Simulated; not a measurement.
Na₂BrF, ordered on the rocksalt lattice (P4/mmm) with 4 atoms a cell, relaxed with r2SCAN. It is tetragonal, P4/mmm (No. 123); a = 3.889 Å, c = 5.431 Å in the conventional setting, 20.53 Å³ an atom. Around F lie 6 Na at 2.72–2.75 Å; around Na lie 2 F at 2.72 Å and 4 Br at 2.75 Å; around Br lie 6 Na at 2.72–2.75 Å; around Na lie 2 Br at 2.72 Å and 4 F at 2.75 Å.

```
F Na Br
1.0
     3.88869    0.00000    0.00000
     0.00000    3.88869    0.00000
     0.00000    0.00000    5.43057
F Na Br
1 2 1
Direct
  0.00000 0.00000 0.00000
  0.00000 0.00000 0.50000
  0.50000 0.50000 0.00000
  0.50000 0.50000 0.50000
```

4 runs of the program on this cell differ in the functional (and in the settings that go with it). Levels are in eV from each run's valence top; v1 is the last filled band, c1 the first empty one.

Run A, mean stress +0.7 GPa (compression positive):
```
point     v5     v3     v1    c1     c2     c3
    Γ  -0.82  -0.31   0.00  6.08   9.40   9.46
    X  -1.19  -0.85  -0.02  8.78   9.87   9.96
    M  -1.81  -0.77  -0.56  8.66  10.00  10.00
    Z  -1.04  -0.74  -0.10  8.07   8.52   9.70
    R  -1.77  -0.64  -0.02  7.98   9.39  11.25
    A  -1.55  -1.09  -0.81  9.33   9.64   9.64
```

Run B, mean stress 0.0 GPa (compression positive):
```
point     v5     v3     v1    c1    c2     c3
    Γ  -0.50  -0.09   0.00  5.39  8.66   8.87
    X  -0.91  -0.53  -0.13  8.07  9.05   9.16
    M  -1.72  -0.45  -0.45  8.02  9.19   9.19
    Z  -0.62  -0.33  -0.19  7.44  7.74   8.97
    R  -1.58  -0.29  -0.13  7.18  8.70  10.47
    A  -1.56  -0.67  -0.51  8.69  8.81   8.81
```

Run C, mean stress +0.6 GPa (compression positive):
```
point     v5     v3     v1     c1     c2     c3
    Γ  -0.85  -0.32   0.00   6.81  10.14  10.22
    X  -1.22  -0.87  -0.02   9.53  10.61  10.72
    M  -1.84  -0.79  -0.57   9.42  10.73  10.73
    Z  -1.07  -0.77  -0.10   8.81   9.27  10.44
    R  -1.81  -0.66  -0.02   8.72  10.13  12.01
    A  -1.57  -1.12  -0.82  10.09  10.38  10.38
```

Run D, mean stress +1.3 GPa (compression positive):
```
point     v5     v3     v1    c1    c2    c3
    Γ  -0.48  -0.06   0.00  4.63  7.92  8.01
    X  -0.94  -0.48  -0.16  7.30  8.42  8.43
    M  -1.73  -0.40  -0.39  7.16  8.59  8.59
    Z  -0.58  -0.27  -0.23  6.58  7.00  8.30
    R  -1.61  -0.25  -0.16  6.57  7.93  9.64
    A  -1.58  -0.62  -0.47  7.81  8.20  8.20
```

Question: Match the runs to PBE, r2SCAN, HSE06, PBE0.

Answer: A is HSE06, B is r2SCAN, C is PBE0, D is PBE. In order of the gap: PBE 4.63, r2SCAN 5.39, HSE06 6.08, PBE0 6.81 eV. The stress vanishes for r2SCAN, which relaxed the cell.

Note: simulated data, non-magnetic, for a generated structure that need not be the stable one.

The runs are scalar-relativistic, without spin-orbit coupling.

The program warns that its thresholds are loose for a hybrid's stress.

The meshes of the hybrids are coarse, so their gaps aren't converged to the digits shown.

Wall time of the runs with 4 atoms in the input: PBE band structure, 1.1 s; r2SCAN single point, 1.6 s; r2SCAN relaxation, 4.1 s; PBE relaxation, 5.1 s; PBE0 single point, 14 s; HSE06 single point, 14 s. They ran on 2 threads (processor not recorded). This isn't a like-for-like benchmark. The program was a development build.
